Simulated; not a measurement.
## Notes on AlTeI$_{2}$

```
Al I Te
1.0
     0.00000    4.16315    0.00000
     8.24751   -2.08157    0.00000
     2.12896    0.00000   -7.76087
Al I Te
2 4 2
Cartesian
  1.5111 0.0000 -5.4900
  8.8653 2.0816 -2.2708
  4.0930 0.0000 -7.2347
  6.2835 2.0816 -0.5262
  3.4343 0.0000 -3.2153
  6.9422 2.0816 -4.5455
  9.7147 0.0000 -5.4869
  0.6617 2.0816 -2.2739
```

Level: PBE, no spin polarisation; 420 eV; 7×7×4 Γ-centred mesh; fermi-dirac occupations (width 0.1 eV); the program, fixed geometry.

(1) Is it stable against the elements?

(2) Is the cell too large or too small?

(3) Where is the largest force?

(4) Is there a gap?

(5) How is the charge shared?

Origin: a known structure type with other elements, at an estimated volume, so it need not be a known compound. Caveats: atoms or cell far from equilibrium.

Answers

(1) 0.91 eV an atom against the elements' usual phases (free molecules for gases, crystals otherwise, with no correction for O₂ or N₂), so at this geometry it isn't bound against them. Relaxing would lower it.

(2) The pressure is 16.5 GPa (compression positive), so with the atoms held at these fractions the cell would first expand; the forces are large, so a full relaxation may end otherwise. The principal stresses -0.5, 1.6, 48.3 GPa differ, so its shape would change too.

(3) The largest is on Al1 (and as large on other atoms): 1.04 eV/Å, components (0.65, 0.00, -0.81). It makes 91° with the line to a nearest neighbour, Te7 at 2.08 Å.

(4) It is a metal, with about 7.4 states/eV a cell as the mean within 0.25 eV of the Fermi level, mostly I p (53 %) and Te p (43 %).

(5) Bader charges in e: Al +2.11, Te -1.23, I -0.44. In the mean Al gives up most and Te takes most.

The run behind this (8 atoms in its input) took 4 min of wall time on one thread (processor not recorded). The program was a development build.
